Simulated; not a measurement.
Input

```yaml
crystal:
  lattice:
    - [2.491755966, 0.0, 0.0]
    - [-1.245877983, 2.1579239666, 0.0]
    - [0.0, 0.0, 8.138074985]
  atoms:
    - { symbol: Ni, position: [0.0, 0.0, 0.0], spin: 0.8 }
    - { symbol: Ni, position: [0.0, 0.0, 0.5], spin: 0.8 }
    - { symbol: Ni, position: [0.3333333333, 0.6666666667, 0.25], spin: 0.8 }
    - { symbol: Ni, position: [0.6666666667, 0.3333333333, 0.75], spin: 0.8 }
hamiltonian:
  xc: lda
  pseudopotentials:
    kind: paw
    paw:
      Ni: "pseudopotentials/Ni.paw"
basis:
  ecutwfc: 420
  fft_grid_basis: typed
kpoints:
  mp_grid: { grid: [14, 14, 4], shift: [0, 0, 0] }
magnetization:
  spin_polarized: true
scf:
  occupations: { method: fermi_dirac, width: 0.05 }
relax:
  max_steps: 60
  f_tol: 0.01
  cell: {}
```

Output

```
Warning: the record states the generating functional pbe (its physics header spells it `PBE`), which answers neither for hamiltonian.xc's functional nor for the lda family's — results may be inconsistent (PPs are generated against a specific XC)
Engine: dft, aarch64-unknown-linux-gnu
Pseudopotentials: kind: paw
Pseudopotential: Ni, paw, valence charge 18, recommended cutoff 420 eV (normal) 
Functional definition: SPW92
  exchange = slater_x
  correlation = pw_c
Crystal: 4 atoms, lattice volume = 43.759 Å³
Basis set: ecut = 420 eV, 837 PW (Γ)
Bands: 46, of which v1, the nominal top of the filled ones, is band 36 counted from 1 (35 counted from 0)
Symmetry: 24 space group operations
Space group: P63/mmc (ITA 194), of the structure as read, at distance tolerance 3.5e-5 Å
Magnetic group: BNS 194.263 (UNI 1493), of the structure as read, at distance tolerance 3.5e-5 Å
k-points: 72 of 784
Non-local potential: Ni, projectors of the file, l = 0: 3, l = 1: 2, l = 2: 3, l = 3: 1
PAW form: soft (Blöchl's): semilocal exchange-correlation on the pseudo side does not see the compensation charge
PAW frozen core: Ni, regenerated for the run's functional, and the local potential with it (the file was generated under x = pbe(κ = 0.804, μ = 0.2195149727645171), c = pbe(β = 0.06672455060314922))
PAW one-centre angular grid: Ni, 590 points (default); XC on 64 Gauss nodes
Initial density: superposition of atomic densities (chi_scale 0.1, normalization cell)
Starting moments: Σ|m| = 3.2 μB on 4 of 4 sites
Initial wavefunctions: pseudopotential atomic-orbital guess
Functional: x = slater, c = lda
SCF iter   1: F=—  HF=-23090.457620 eV  |F-HF|=—  |Δ(HF+E_count)|=         —  Δρ=7.78e-2 (↑3.23e-2 ↓7.78e-2)  dr2=3.08e0  dr2_m=2.10e-1  M=3.239 μB ∫|m|=3.392 μB  β_m=0.30  ethr=3.10e-3  ⟨swp⟩=5.3  Hψ=21137  notcnv=0  defer=77
Mixer restart at iter 1: flushing history
spin=Collinear: Kerker preconditioning applied to the charge; magnetization (m = ρ↑ − ρ↓) channel mixes plain (no charge-response kernel on spin).
SCF iter   2: F=—  HF=-23089.728454 eV  |F-HF|=—  |Δ(HF+E_count)|=   7.29e-1  Δρ=2.05e-2 (↑2.05e-2 ↓1.38e-2)  dr2=3.76e-2  dr2_m=8.45e-2  M=3.134 μB ∫|m|=3.326 μB  β_m=0.30  ethr=3.10e-3  ⟨swp⟩=2.1  Hψ=10863  notcnv=0  defer=342
SCF iter   3: F=—  HF=-23090.943523 eV  |F-HF|=—  |Δ(HF+E_count)|=         —  Δρ=1.76e-2 (↑1.76e-2 ↓7.72e-3)  dr2=8.08e-2  dr2_m=2.17e-2  M=3.026 μB ∫|m|=3.243 μB  β_m=0.30  ethr=5.22e-5  ⟨swp⟩=2.1  Hψ=11541  notcnv=0  defer=342
Mixer restart at iter 3: flushing history
SCF iter   4: F=—  HF=-23091.836960 eV  |F-HF|=—  |Δ(HF+E_count)|=   8.93e-1  Δρ=1.28e-2 (↑1.28e-2 ↓1.01e-2)  dr2=1.01e-1  dr2_m=4.25e-3  M=2.935 μB ∫|m|=3.165 μB  β_m=0.65  ethr=5.22e-5  ⟨swp⟩=2.2  Hψ=11360  notcnv=0  defer=342
...
SCF iter  11: F=—  HF=-23093.488741 eV  |F-HF|=—  |Δ(HF+E_count)|=  7.28e-12  Δρ=1.05e-7 (↑3.42e-8 ↓1.05e-7)  dr2=4.91e-12  dr2_m=4.90e-13  M=2.245 μB ∫|m|=2.480 μB  β_m=0.97  ethr=1.00e-12  ⟨swp⟩=1.0  Hψ=6624  notcnv=0
SCF iter  12: F=-23093.488741 eV  HF=-23093.488741 eV  |F-HF|=3.64e-11  |Δ(HF+E_count)|=  7.28e-12  Δρ=2.20e-7 (↑6.75e-8 ↓2.20e-7)  dr2=3.45e-11  dr2_m=2.18e-12  M=2.245 μB ∫|m|=2.480 μB  ethr=1.00e-12  ⟨swp⟩=2.8  Hψ=21130  notcnv=0
SCF 6 converged in 12 iterations: F = -23093.488741 eV  dr2 = 3.45e-11
relax step   6: F+E_penalty+E_count = -23093.48874127 eV  Δ(F+E_penalty+E_count) = +2.093e-3 eV  max|allowed force component| = 1.850e-17 eV/Å  Δτ_max = 0.0000 Å  P = -0.024 GPa  Ω = 40.155 Å³  stress off target by 2.86e-2 GPa  SCF on the basis re-selected at this cell (its energy is not comparable with the rows above)  (12 SCF iters)
basis re-selected at this cell: Δ(F+E_penalty+E_count) = +2.093e-3 eV, ΔP = -0.021 GPa vs the last step (what re-selecting the basis moved, of the pressure what is left beyond the Pulay correction that the steps carried, after the strain that the cell walked since its last selection, with what the two solves' SCF thresholds leave and, on support functions, any second-order correction that the steps lacked; it is no measure of the basis error at this ecutwfc). The dense FFT grid was sized anew with the basis: this SCF ran on 18×18×54 points, the steps before it on 18×18×60, so part of this shift can come from that change (see relax.cell in the input reference). This SCF's stress stands 2.86e-2 GPa from its target on what of the cell is left free (relax.cell.stress_tol is 5.00e-2 GPa) and its largest allowed force component is 1.85e-17 eV/Å (relax.f_tol is 1.00e-2 eV/Å): within both
SCF converged after 12 iterations
Magnetization: 2.2452 μB (37.1226 up, 34.8774 down)
Absolute magnetization: 2.4830 μB (∫|ρ↑−ρ↓|, with the PAW one-centre terms)
Spin contamination: 0.0138 ħ² per cell (⟨S²⟩ above its minimum at these occupations)
Per-site moments (μB) at R_I (Å): [(0.579481065946426, 0.9975415699328418), (0.5794810659464261, 0.9975415699328418), (0.5952920211360365, 0.9975415699328418), (0.595292021136037, 0.9975415699328418)]
Free energy (F): -23093.488741 eV
Harris-Foulkes:  -23093.488741 eV  (|F-HF|=3.64e-11)
Internal energy: -23093.430097 eV  (E = F + TS)
E sigma→0 (E₀):  -23093.459419 eV
Entropy (-TS):   -0.058644 eV (-14.661 meV/atom)
Fermi energy:    19.626720 eV
--- Per-component energies (eV) ---
  E_band       = -1027.958204
  E_kinetic    = 1138.206307
  E_local      = -13223.029153  (includes V_loc(G=0)·N_el)
  E_nonlocal   = 2551.709144
  E_hartree    = 5521.588241
  E_xc         = -341.702557
  E_vxc        = -442.406247  (∫ρ·V_xc dr)
  E_paw        = -6249.041407  (= ΣΔE_a)
  E_vpaw       = -2095.617099  (= ΣTr[D̂ρ^β])
  E_aug_tail   = 0.002267  (compensation charges beyond the density's cutoff)
  E_ewald      = -12492.899421
  E_core_change = 1.736482  (= ΣΔE_core)
  E_smearing   = -0.058644  (= −TS)
  E_closure    = -0.000000  (closes the sum)
  Σ components = -23093.488741   (vs F -23093.488741, Δ=0.00e0)
--- Forces (eV/Å), atoms counted from 1 ---
  atom   1  Ni    -0.00000000     0.00000000     0.00000000
  atom   2  Ni    -0.00000000     0.00000000     0.00000000
  atom   3  Ni    -0.00000000    -0.00000000     0.00000000
  atom   4  Ni     0.00000000     0.00000000     0.00000000
  max |Σ_I F_I| component: 2.10e-30 eV/Å
--- Stress (GPa, compression-positive) ---
       -0.028585       0.000000       0.000000
        0.000000      -0.028585       0.000000
        0.000000       0.000000      -0.015144
  P = ⅓ Tr σ = -0.0241 GPa (-0.241 kbar)
--- Relaxed structure (5 steps of the walk, 5 accepted, 1 SCFs on fresh bases) ---
  F+E_penalty+E_count = -23093.48874127 eV   max|allowed force component| = 1.850e-17 eV/Å   (the final SCF, on the basis selected at the relaxed cell)
  cell:  # Å, volume = 40.1552 Å³
    - [2.4182825937765866, -2.0427543343133267e-34, 0.0]
    - [-1.2091412968882933, 2.094294159740248, 0.0]
    - [0.0, 0.0, 7.928617536375317]
  atoms:
    - { symbol: Ni, position: [-2.61319578237782e-35, -6.333439545200449e-35, 1.7564364216778e-36] }
    - { symbol: Ni, position: [-2.579167161946608e-35, -6.426407465129997e-35, 0.5] }
    - { symbol: Ni, position: [0.3333333333333333, 0.6666666666666667, 0.25] }
    - { symbol: Ni, position: [0.6666666666666667, 0.3333333333333333, 0.75] }
```

Run time: the run behind this (4 atoms in its input) needed 60 s on 2 threads of Arm Neoverse V2. The host was shared, so the time is rough. The program was a development build.
